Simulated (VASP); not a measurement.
# Co8Sb7S8 (P1) in VASP: single point with PBE

Aim: the single point of Co8Sb7S8 with PBE.

Program: VASP 6.6.1. These are calculated values, not measurements. Logs are shortened: lines on timing, memory, paths and dates and some standing lists are left out, and cuts for length are marked.

### Step 1. The structure

The typed cell holds 23 atoms: a = 7.607 Å, b = 7.615 Å, c = 8.624 Å, α = 111.44°, β = 111.41°, γ = 99.93°.

The cell was built by a generator and needn't be a form met in nature.

### Step 2. Single point, PBE

The input, INCAR:

```
PREC = Accurate
ENCUT = 520
EDIFF = 1E-7
ISMEAR = 0
SIGMA = 0.1
LREAL = Auto
LASPH = T
NELM = 100
ALGO = Fast
ISIF = 2
LWAVE = F
LCHARG = F
GGA = PE
NBANDS = 94
ISYM = 0
```

The input, KPOINTS:

```
Automatic mesh
0
Gamma
  2 2 2
  0.5 0.5 0.5
```

The input, POSCAR:

```
Co8Sb7S8
1.0
    0.0001533746     -4.8928125491     -5.8246913695
   -0.0001978727     -4.8992521585      5.8300582141
   -7.0989481977      4.8959990654     -0.0024644327
Co Sb S
8 7 8
Direct
    0.8522891225      0.8564243009      0.9957634608
    0.3423775747      0.3448101168      0.9998945783
    0.5921898684      0.5946921351      0.4996735430
    0.1063733751      0.1104145086      0.5039486841
    0.0413667689      0.5240850039      0.2499440048
    0.5205305629      0.0191013748      0.2498420527
    0.7702746277      0.2687287647      0.7480387333
    0.2720492369      0.7706854539      0.7517188842
    0.5520146117      0.9128868729      0.4977729690
    0.0422554369      0.4179306736      0.4935435081
    0.3042115123      0.6649624363      0.0018823184
    0.7985998466      0.1743578420      1.0063147137
    0.2059028258      0.0758373686      0.2498997924
    0.4638593958      0.3352708303      0.7610801495
    0.9525945546      0.8240578798      0.7386086008
    0.9525449099      0.5921647919     -0.0000112630
    0.4532275122      0.0946356033      0.0037875501
    0.6992560223      0.3406265068      0.4958487166
    0.2022435336      0.8419492620      0.4996250793
    0.2923097527      0.4233595889      0.2498208927
    0.7869617555      0.9260449681      0.2499288885
    0.0338118047      0.1744367850      0.7495310775
    0.5341582018      0.6747961260      0.7502629178
```

Potentials or basis: VASP PAW PBE potentials, release 64 (Co, Sb, S).

On the command line:

```
$ cat potpaw_PBE.64/Co/POTCAR potpaw_PBE.64/Sb/POTCAR potpaw_PBE.64/S/POTCAR > POTCAR
$ mpirun -np 1 vasp_std > vasp.out
```

OUTCAR:

```text
PREC = Accurate
   ENCUT = 520
   EDIFF = 1E-7
   ISMEAR = 0
   LREAL = Auto
   LASPH = T
   NELM = 100
   ISIF = 2
   GGA = PE
   ISYM = 0

 ion  position               nearest neighbor table
   1  0.852  0.856  0.996-  16 2.28  23 2.28  21 2.32  12 2.50  13 2.51  15 2.54
   2  0.342  0.345  1.000-  20 2.21  17 2.22  22 2.25  11 2.50  14 2.53
   3  0.592  0.595  0.500-  20 2.21  18 2.22  23 2.25   9 2.50  15 2.53
   4  0.106  0.110  0.504-  19 2.28  22 2.28  21 2.32  10 2.50  13 2.51  14 2.54
   5  0.041  0.524  0.250-  20 2.18  19 2.29  16 2.29  10 2.51  12 2.51
   6  0.521  0.019  0.250-  21 2.26  18 2.30  17 2.30  11 2.50   9 2.50  13 2.50
   7  0.770  0.269  0.748-  22 2.24  16 2.33  18 2.33  14 2.50   9 2.51  12 2.53
   8  0.272  0.771  0.752-  23 2.24  19 2.33  17 2.33  15 2.50  11 2.51  10 2.53
   9  0.552  0.913  0.498-   6 2.50   3 2.50   7 2.51  19 2.63  22 3.26  21 3.26  18 3.27  15 3.34
                            13 3.46  11 3.52  14 3.53  12 3.61
  10  0.042  0.418  0.494-   4 2.50   5 2.51   8 2.53  18 2.58  19 3.22  15 3.39  13 3.43  12 3.46
                            14 3.52  11 3.61
  11  0.304  0.665  0.002-   6 2.50   2 2.50   8 2.51  16 2.63  23 3.26  21 3.26  17 3.26  14 3.34
                            13 3.47   9 3.52  15 3.53  10 3.61
  12  0.799  0.174  0.006-   1 2.50   5 2.51   7 2.53  17 2.58  16 3.22  14 3.39  13 3.43  10 3.46
                            15 3.52   9 3.61
  13  0.206  0.076  0.250-   6 2.50   4 2.51   1 2.51  20 2.61  21 3.19  19 3.26  16 3.26  10 3.43
                            12 3.43   9 3.46  11 3.47  14 3.63  15 3.63
  14  0.464  0.335  0.761-   7 2.50   2 2.53   4 2.54  23 2.59  22 3.24  17 3.26  11 3.34  12 3.39
                            10 3.52   9 3.53  13 3.63
  15  0.953  0.824  0.739-   8 2.50   3 2.53   1 2.54  22 2.59  23 3.24  18 3.26   9 3.34  10 3.39
                            12 3.52  11 3.53  13 3.63
  16  0.953  0.592  1.000-   1 2.28   5 2.29   7 2.33  11 2.63  12 3.22  13 3.26
  17  0.453  0.095  0.004-   2 2.22   6 2.30   8 2.33  12 2.58  14 3.26  11 3.26
  18  0.699  0.341  0.496-   3 2.22   6 2.30   7 2.33  10 2.58  15 3.26   9 3.27
  19  0.202  0.842  0.500-   4 2.28   5 2.29   8 2.33   9 2.63  10 3.22  13 3.26
  20  0.292  0.423  0.250-   5 2.18   3 2.21   2 2.21  13 2.61
  21  0.787  0.926  0.250-   6 2.26   4 2.32   1 2.32  13 3.19  11 3.26   9 3.26
  22  0.034  0.174  0.750-   7 2.24   2 2.25   4 2.28  15 2.59  14 3.24   9 3.26
  23  0.534  0.675  0.750-   8 2.24   3 2.25   1 2.28  14 2.59  15 3.24  11 3.26

IMPORTANT INFORMATION: All symmetrisations will be switched off!
NOSYMM: (Re-)initialisation of all symmetry stuff for point group C_1.

----------------------------------------------------------------------------------------

                                     Primitive cell

  volume of cell :     405.0815

  direct lattice vectors                    reciprocal lattice vectors
     0.000153375 -4.892812549 -5.824691369    -0.070434918 -0.102170247 -0.085860504
    -0.000197873 -4.899252159  5.830058214    -0.070429625 -0.102076194  0.085743406
    -7.098948198  4.895999065 -0.002464433    -0.140865497  0.000000638 -0.000004245

  length of vectors
     7.607012831  7.615264311  8.623565297     0.150903490  0.150770730  0.140865497

  position of ions in fractional coordinates (direct lattice)
     0.852289122  0.856424301  0.995763461
     0.342377575  0.344810117  0.999894578
     0.592189868  0.594692135  0.499673543
     0.106373375  0.110414509  0.503948684
     0.041366769  0.524085004  0.249944005
     0.520530563  0.019101375  0.249842053
[... 15 lines left out ...]
     0.033811805  0.174436785  0.749531078
     0.534158202  0.674796126  0.750262918

  ion indices of the primitive-cell ions
   primitive index   ion index
                 1           1
                 2           2
                 3           3
                 4           4
                 5           5
                 6           6
[... 15 lines left out ...]
                22          22
                23          23

----------------------------------------------------------------------------------------

 KPOINTS: Automatic mesh

Automatic generation of k-mesh.
 Grid dimensions read from file:
 generate k-points for:    2    2    2

 Generating k-lattice:

  Cartesian coordinates                     Fractional coordinates (reciprocal lattice)
    -0.035217459 -0.051085123 -0.042930252     0.500000000  0.000000000  0.000000000
    -0.035214812 -0.051038097  0.042871703     0.000000000  0.500000000 -0.000000000
    -0.070432749  0.000000319 -0.000002123     0.000000000  0.000000000  0.500000000

  Length of vectors
     0.075451745  0.075385365  0.070432749

  Shift w.r.t. Gamma in fractional coordinates (k-lattice)
     0.500000000  0.500000000  0.500000000

 Subroutine IBZKPT returns following result:
 ===========================================

 Found      4 irreducible k-points:

 Following reciprocal coordinates:
            Coordinates               Weight
  0.250000  0.250000  0.250000      2.000000
 -0.250000  0.250000  0.250000      2.000000
  0.250000 -0.250000  0.250000      2.000000
 -0.250000 -0.250000  0.250000      2.000000
   k-points           NKPTS =      4   k-points in BZ     NKDIM =      4   number of bands    NBANDS=     94
   number of dos      NEDOS =    301   number of ions     NIONS =     23
   total plane-waves  NPLWV = 230400
   dimension x,y,z NGX =    60 NGY =   60 NGZ =   64
   dimension x,y,z NGXF=   120 NGYF=  120 NGZF=  128
   ions per type =               8   7   8
   NGX,Y,Z   is equivalent  to a cutoff of  13.11, 13.10, 12.34 a.u.
   NGXF,Y,Z  is equivalent  to a cutoff of  26.23, 26.20, 24.68 a.u.
 SYSTEM =  unknown system
   PREC   = accura    normal or accurate (medium, high low for compatibility)
   ISTART =      0    job   : 0-new  1-cont  2-samecut
   ICHARG =      2    charge: 1-file 2-atom 10-const
   ISPIN  =      1    spin polarized calculation?
   LNONCOLLINEAR =      F non collinear calculations
   LSORBIT =      F    spin-orbit coupling
   LASPH  =      T    aspherical Exc in radial PAW
   ENCUT  =  520.0 eV  38.22 Ry    6.18 a.u.  14.14 14.16 16.03*2*pi/ulx,y,z
   NELM   =    100;   NELMIN=  2; NELMDL= -5     # of ELM steps
   EDIFF  = 0.1E-06   stopping-criterion for ELM
   LREAL  =      T    real-space projection
   EDIFFG = 0.1E-05   stopping-criterion for IOM
   NSW    =      0    number of steps for IOM
   IBRION =     -1    ionic relax: 0-MD 1-quasi-New 2-CG
   NFREE  =      0    steps in history (QN), initial steepest desc. (CG)
   ISIF   =      2    stress and relaxation
   ISYM   =      0    0-nonsym 1-usesym 2-fastsym
   POTIM  = 0.5000    time-step for ionic-motion
   TEBEG  =    0.0;   TEEND  =   0.0 temperature during run
   PSTRESS=    0.0 pullay stress
   NELECT =     155.0000    total number of electrons
   NUPDOWN=      -1.0000    fix difference up-down
   EMIN   =  10.00;   EMAX   =-10.00  energy-range for DOS
   EFERMI =   0.00;   METHOD = LEGACY
   ISMEAR =     0;   SIGMA  =   0.10  broadening in eV -4-tet -1-fermi 0-gaus
   EFERMI_NEDOS =   21; number of points for ismear=-14 and -15
   IALGO  =     68    algorithm
   IMIX   =      4    mixing-type and parameters
     AMIX     =   0.40;   BMIX     =  1.00
     AMIX_MAG =   1.60;   BMIX_MAG =  1.00
  volume/ion in A,a.u.               =      17.61       118.85
  Fermi-wavevector in a.u.,A,eV,Ry     =   1.188515  2.245967 19.219145  1.412567
  Thomas-Fermi vector in A             =   2.324643
   LORBIT       =      0    0 simple, 1 ext, 2 COOP (PROOUT), +10 PAW based schemes
   GGA     = PE    functional components
   LHFCALC =     F    Hartree Fock is set to
   AEXX    =    0.0000 exact exchange contribution
   IVDW    =     0    specifies the selected vdW correction
   LEPSILON=     F    determine dielectric tensor
   LRPA    =     F    only Hartree local field effects (RPA)
 non-spin polarized calculation
 RMM-DIIS sequential band-by-band and
 Gauss-broadening in eV      SIGMA  =   0.10
  energy-cutoff  :      520.00
  volume of cell :      405.08
 maximum number of plane-waves:     10923
 NGX is ok and might be reduce to    60
   NGX = 29   NGY = 29   NGZ = 33

 number of electron     155.0000000 magnetization

 Free energy of the ion-electron system (eV)
  ---------------------------------------------------
  ext. energy  EPLUGINS =         0.00000000
  ---------------------------------------------------
  free energy    TOTEN  =      -124.68183438 eV

  energy without entropy =     -124.60323719  energy(sigma->0) =     -124.64253578

 E-fermi :   8.2927     XC(G=0): -10.9342

 val. band max:        8.2776015279   @ k =   0.2500   0.2500   0.2500
 cond. band min:       8.3049816903   @ k =   0.2500  -0.2500   0.2500
 fundamental gap:      0.0273801624
 Fermi energy:         8.2926760161

 k-point     1 :       0.2500    0.2500    0.2500
  band No.  band energies     occupation
      1      -6.0931      2.00000
      2      -6.0789      2.00000
      3      -5.7758      2.00000
      4      -5.6712      2.00000
      5      -5.1931      2.00000
      6      -5.1131      2.00000
[... 81 lines left out ...]
     88      10.1138      0.00000
     89      10.4618      0.00000

 k-point     2 :      -0.2500    0.2500    0.2500
  band No.  band energies     occupation
      1      -6.3638      2.00000
      2      -5.9276      2.00000
      3      -5.6410      2.00000
      4      -5.4005      2.00000
      5      -5.2406      2.00000
      6      -5.1727      2.00000
[... 81 lines left out ...]
     88      10.2005      0.00000
     89      10.3798      0.00000

 k-point     3 :       0.2500   -0.2500    0.2500
  band No.  band energies     occupation
      1      -6.3638      2.00000
      2      -5.9272      2.00000
      3      -5.6411      2.00000
      4      -5.4011      2.00000
      5      -5.2417      2.00000
      6      -5.1718      2.00000
[... 81 lines left out ...]
     88      10.2013      0.00000
     89      10.3827      0.00000

 k-point     4 :      -0.2500   -0.2500    0.2500
  band No.  band energies     occupation
      1      -6.4425      2.00000
      2      -5.6611      2.00000
      3      -5.5818      2.00000
      4      -5.4485      2.00000
      5      -5.4370      2.00000
      6      -5.1489      2.00000
[... 81 lines left out ...]
     88       9.7817      0.00000
     89      10.3323      0.00000
 [bands above 89 left out]

------------------------ aborting loop because EDIFF is reached ----------------------------------------

  FORCE on cell =-STRESS in cart. coord.  units (eV):
  Direction    XX          YY          ZZ          XY          YZ          ZX
  --------------------------------------------------------------------------------------
  -------------------------------------------------------------------------------------
  Total       -0.6086860     -0.7578230     -0.1519986      0.0085839     -0.0294496      0.0057710
  in kB       -2.4074730     -2.9973391     -0.6011846      0.0339511     -0.1164789      0.0228254
  external PRESSURE =      -2.0019989 kB  Pullay stress =       0.0000000 kB

 VOLUME and BASIS-vectors are now :
 -----------------------------------------------------------------------------
  energy-cutoff  :      520.00
  volume of cell :      405.08
      direct lattice vectors                 reciprocal lattice vectors
     0.000153375 -4.892812549 -5.824691369    -0.070434918 -0.102170247 -0.085860504
    -0.000197873 -4.899252159  5.830058214    -0.070429625 -0.102076194  0.085743406
    -7.098948198  4.895999065 -0.002464433    -0.140865497  0.000000638 -0.000004245

 POSITION                                       TOTAL-FORCE (eV/Angst)
 -----------------------------------------------------------------------------------
     -7.06891     -3.49067      0.02623        -0.020294     -0.003355      0.003764
     -7.09822      1.53098      0.01356         0.007940     -0.005010      0.027360
     -3.54718     -3.36462      0.01654        -0.017111     -0.008461      0.021957
     -3.57751      1.40592      0.02289         0.016780     -0.009545      0.011309
     -1.77444     -1.54630      2.81388         0.006842      0.008404      0.040442
     -1.77354     -1.41721     -2.92118        -0.001102      0.001217     -0.000012
[... 15 lines left out ...]
     -5.32091      2.64966      0.81819         0.003008      0.001904     -0.006186
     -5.32613     -2.24625      0.82095         0.004288     -0.001979     -0.004715
 -----------------------------------------------------------------------------------
    total drift:                                0.004003     -0.004279      0.004255

  FREE ENERGIE OF THE ION-ELECTRON SYSTEM (eV)
  ---------------------------------------------------
  free  energy   TOTEN  =      -124.6818343774 eV

  energy  without entropy=     -124.6032371880  energy(sigma->0) =     -124.64253578
```

Run time: 11 min. Hardware: 1 thread of AMD EPYC 7R13 (Zen 3), shared host; peak memory 0.53 GiB.

Results:

* Free energy: -124.6818 eV
* Pressure: -0.2 GPa
* Largest force: 0.042 eV/Å
* Band gap on the k mesh: none (metal or under the smearing width)

Forces in eV/Å, atoms in the order of the input:
```
Co  -0.020 -0.003  0.004
Co   0.008 -0.005  0.027
Co  -0.017 -0.008  0.022
Co   0.017 -0.010  0.011
Co   0.007  0.008  0.040
Co  -0.001  0.001  0.000
Co   0.000  0.012  0.014
Co   0.003  0.013  0.003
Sb  -0.008  0.009  0.005
Sb  -0.003  0.006 -0.015
Sb   0.005  0.008  0.010
Sb   0.006  0.008 -0.020
Sb   0.004  0.012 -0.011
Sb   0.002 -0.001 -0.010
Sb  -0.005  0.001 -0.009
S   -0.002 -0.012 -0.003
S    0.001  0.013 -0.011
S   -0.004  0.010 -0.012
S   -0.003 -0.014 -0.005
S    0.000 -0.010 -0.039
S    0.005 -0.037  0.009
S    0.003  0.002 -0.006
S    0.004 -0.002 -0.005
```

Levels at points of the mesh, in eV from the Fermi level:
| k point | band 73 | band 74 | band 75 | band 76 | band 77 | band 78 | band 79 | band 80 | band 81 | band 82 |
| --- | --- | --- | --- | --- | --- | --- | --- | --- | --- | --- |
| (0.25, 0.25, 0.25) | -0.49 | -0.41 | -0.33 | -0.25 | -0.18 | -0.02 | 0.08 | 0.37 | 0.62 | 0.72 |

Caveat: the k mesh is coarse (spacing up to 0.47 Å⁻¹), so the values aren't converged; the run has no spin polarisation.
